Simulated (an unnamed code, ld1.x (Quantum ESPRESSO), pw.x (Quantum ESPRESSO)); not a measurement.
## From atom to crystal: PAW potential for Cu

ld1.x (Quantum ESPRESSO) 7.5 input, shortened:

```
&input
   title='Cu', zed=29., rel=1, dft='PBE', iswitch=3,
   config='[Ar] 3d10 4s1 4p0'
 /
 &inputp
   pseudotype=3, lpaw=.true., tm=.true., lloc=-1, rcloc=1.15,
   nlcc=.true., new_core_ps=.true.,
   which_augfun='PSQ', rmatch_augfun=0.80
 /
6
3S  1  0   2.00   0.00  1.10  1.30  0.0
4S  2  0   1.00   0.00  1.10  1.30  0.0
3P  2  1   6.00   0.00  1.15  1.55  0.0
4P  3  1   0.00   0.00  1.15  1.55  0.0
3D  3  2  10.00   0.00  1.30  1.70  0.0
3D  3  2   0.00   1.25  1.30  1.70  0.0
 &test
   configts(1)='3s2 3p6 3d10 4s1 4p0'
 /
```

Crystal test: fcc Cu in pw.x 7.5, no spin, 15³ k-points, Fermi–Dirac smearing 0.01 Ry, cutoffs 75/900 Ry. The lattice is a test structure that the element need not adopt, and mesh and smearing are coarse.

pw.x input:

```
&control
  calculation='scf', prefix='x', pseudo_dir='./', outdir='./tmp', tstress=.true., disk_io='none'
/
&system
  ibrav=0, nat=1, ntyp=1, ecutwfc=75, ecutrho=900, nbnd=18,
  occupations='smearing', smearing='fd', degauss=0.01
/
&electrons
  conv_thr=1e-09, mixing_beta=0.4, electron_maxstep=70
/
ATOMIC_SPECIES
Cu 1.0 Cu.UPF
CELL_PARAMETERS angstrom
  0.00000000 1.81727201 1.81727201
  1.81727201 0.00000000 1.81727201
  1.81727201 1.81727201 0.00000000
ATOMIC_POSITIONS crystal
Cu 0.0000 0.0000 0.0000
K_POINTS automatic
15 15 15 0 0 0
```

```bash
pw.x < Cu.scf.in > Cu.scf.out
```

Problem. How does the run end?

Solution. Failed (cdiaghg: S matrix not positive definite). The atomic test gives a lowest overlap eigenvalue of -1.24 in the p channel. The ghost test of this file was not conclusive. Its overlap operator is not positive definite. Atomic configuration tests: test run stopped at test 2 of 7 (negative rho). The log shows:

```
Message from routine setup:
     using ibrav=0 with symmetry is DISCOURAGED, use correct ibrav instead
     lattice parameter (alat)  =       4.8566  a.u.
     unit-cell volume          =      81.0003 (a.u.)^3
     number of electrons       =        19.00
     number of Kohn-Sham states=           18
     kinetic-energy cutoff     =      75.0000  Ry
     charge density cutoff     =     900.0000  Ry
     scf convergence threshold =      1.0E-09
     Exchange-correlation= SLA  PW   PBX  PBC
     number of k points=   120  Fermi-Dirac smearing, width (Ry)=  0.0100
     iteration #  1     ecut=    75.00 Ry     beta= 0.40
     Error in routine cdiaghg (71):
     S matrix not positive definite
```
